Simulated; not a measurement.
## Calculated with an electronic-structure code: In₃Os, settings compared

Launch command:

```bash
dft run input.yaml --threads 1 --pin off --max-ram 2560MiB --backend cpu --events-out ev --progress --plain --runs-dir out
```

Input:

```yaml
crystal:
  lattice:
    - [5.976257, 0.0, 0.0]
    - [2.988128, -5.207881, 0.0]
    - [1.928234, 0.0, -5.69671]
  atoms:
    - { symbol: In, position: [0.419, 0.656, 0.228] }
    - { symbol: In, position: [0.925, 0.656, 0.772] }
    - { symbol: In, position: [0.581, 0.344, 0.772] }
    - { symbol: In, position: [0.075, 0.344, 0.228] }
    - { symbol: Os, position: [0.167, 0.666, 0.0] }
    - { symbol: Os, position: [0.833, 0.334, 0.0] }
    - { symbol: In, position: [0.233, 0.0, 0.774] }
    - { symbol: In, position: [0.767, 0.0, 0.226] }
  symmetry: { tolerance: 0.0003 }
kpoints:
  mp_grid: { grid: [4, 4, 3], shift: [0, 0, 0] }
magnetization:
  spin_polarized: false
scf:
  occupations: { method: fermi_dirac }
hamiltonian:
  pseudopotentials: { kind: paw }
  xc: pbe
basis:
  ecutwfc: 420
output:
  forces: true
  stress: true
  eigenvalues: true
```

Origin of the cell: a known structure type with other elements, at an estimated volume, so it need not be a known compound.

The smearing width isn't typed, so it takes its default of 0.1 eV.

Output of this run (shortened):

```
Pseudopotentials: kind: paw
Pseudopotential: In, paw, valence charge 13, recommended cutoff 420 eV (normal), In.paw
Pseudopotential: Os, paw, valence charge 16, recommended cutoff 420 eV (normal), Os.paw
Functional definition: PBE
  exchange = pbe_x(kappa = kappa, mu = beta*pi^2/3)
  correlation = pbe_c(beta = beta)
Crystal: 8 atoms, lattice volume = 177.302 Å³
Basis set: ecut = 420 eV, 3429 PW (Γ), exchange–correlation on 80×90×90 points (8 copies of the dense FFT grid, shifted against one another)
Bands: 66, of which v1, the nominal top of the filled ones, is band 55 counted from 1 (54 counted from 0)
Symmetry: 4 space group operations
Space group: C2/m (ITA 12), of the structure as read, at distance tolerance 1.7e-3 Å
k-points: 17 of 48
[… 4 lines left out …]
Initial density: superposition of atomic densities (neutral atoms: chi_scale 0, normalization atom), corrected by the library's trained network
Functional: x = pbe(κ = 0.804, μ = 0.219515), c = pbe(β = 0.066725)
SCF iter   1: F=—  HF=-56343.885586 eV  Δρ=3.06e-3  dr2=2.72e-2  defer=1
SCF iter   2: F=—  HF=-56343.884965 eV  Δρ=1.85e-3  dr2=1.15e-2  defer=2
SCF iter   3: F=—  HF=-56343.883019 eV  Δρ=5.09e-4  dr2=1.25e-3  defer=2
SCF iter   4: F=—  HF=-56343.882761 eV  Δρ=1.99e-4  dr2=1.73e-4  defer=2
SCF iter   5: F=—  HF=-56343.882740 eV  Δρ=6.65e-5  dr2=1.13e-5  defer=2
SCF iter   6: F=—  HF=-56343.882773 eV  Δρ=2.18e-5  dr2=1.87e-6  defer=2
SCF iter   7: F=—  HF=-56343.882773 eV  Δρ=7.10e-6  dr2=1.77e-7  defer=2
SCF iter   8: F=-56343.882773 eV  HF=-56343.882773 eV  Δρ=2.34e-6  dr2=2.56e-8
SCF 1 converged in 8 iterations: F = -56343.882773 eV  dr2 = 2.56e-8
SCF converged after 8 iterations
Free energy (F): -56343.882773 eV
Harris-Foulkes:  -56343.882773 eV  (|F-HF|=7.18e-9)
Internal energy: -56343.768055 eV  (E = F + TS)
E sigma→0 (E₀):  -56343.825414 eV
Entropy (-TS):   -0.114718 eV (-14.340 meV/atom)
Fermi energy:    13.029030 eV
--- Per-component energies (eV) ---
  E_band       = -452.481198
  E_kinetic    = 2636.176397
  E_local      = -11430.142656  (includes V_loc(G=0)·N_el)
  E_nonlocal   = 2206.769915
  E_hartree    = 4778.012728
  E_xc         = -1845.773729
  E_vxc        = -1190.195288  (∫ρ·V_xc dr)
  E_paw        = -42949.508680  (= ΣΔE_a)
  E_vpaw       = -2231.111509  (= ΣTr[D̂ρ^β])
  E_aug_tail   = 0.000007  (compensation charges beyond the density's cutoff)
  E_ewald      = -9739.302037
  E_smearing   = -0.114718  (= −TS)
  Σ components = -56343.882773   (vs F -56343.882773, Δ=0.00e0)
--- Forces (eV/Å), atoms counted from 1 ---
  atom   1  In     2.881133    -3.016358    -5.978800
  atom   2  In    -2.881134    -3.016358     5.978800
  atom   3  In    -2.881133     3.016358     5.978800
  atom   4  In     2.881134     3.016358    -5.978800
  atom   5  Os     0.000000     0.346358    -0.000000
  atom   6  Os    -0.000000    -0.346358     0.000000
  atom   7  In     3.726902    -0.000000     5.892972
  atom   8  In    -3.726902     0.000000    -5.892972
  max |Σ_I F_I| component: 1.78e-15 eV/Å
--- Stress (GPa, compression-positive) ---
       47.724403      -0.000000      -4.413480
       -0.000000      40.578377       0.000000
       -4.413479       0.000000      37.111742
  P = ⅓ Tr σ = 41.8048 GPa (418.048 kbar)
```

The same input was run again with these changes:

1. `kpoints.mp_grid.shift` [0, 0, 0] → [0.5, 0.5, 0.5]
2. `scf.algorithm` default → direct_min
3. `scf.convergence.dr2_threshold` default → 1.0e-05; `basis.ecutwfc` 420 → "700 eV"; `basis.ecutrho_ratio` default → 12
4. `scf.algorithm` default → direct_min; `magnetization` { spin_polarized: false } → { spin_polarized: true } (starts: small); typed moments: In1 0.2, In2 0.2, In3 0.2, In4 0.2, Os5 0.2, Os6 0.2, In7 0.2, In8 0.2

```
 run        end  SCF iterations  P (GPa)  max force component (eV/Å)  gap on mesh (eV)  moment (μB)  ΔE(σ→0) (meV/atom)
base  converged               8    41.80                       5.979              none            –                   0
   1  converged               8    41.75                       5.970              none            –               -6.49
   2  converged               6    41.80                       5.979              none            –                0.00
   3  converged               6    41.78                       5.975              none            –               -2.88
   4  converged              10    41.80                       5.979              none         0.00                0.00
```

Energies are compared only where functional, datasets, charge and starting cell are the same.

Caveats of the base run: no moments, though an odd count or open d shells may carry them; no spin-orbit coupling, though heavy elements are present; the given cell is far from equilibrium, with atoms too close or a volume far off; the k mesh is coarse if the cell is a metal.

Run 1: the k mesh keeps only part of the crystal's symmetry.
Run 3: the SCF threshold is loose for forces.
Run 4: a starting moment was lost.

The base run ran for 12 s on 1 thread of Arm Neoverse V1, on a shared host, peak memory 0.5 GiB, from the program's own first density.
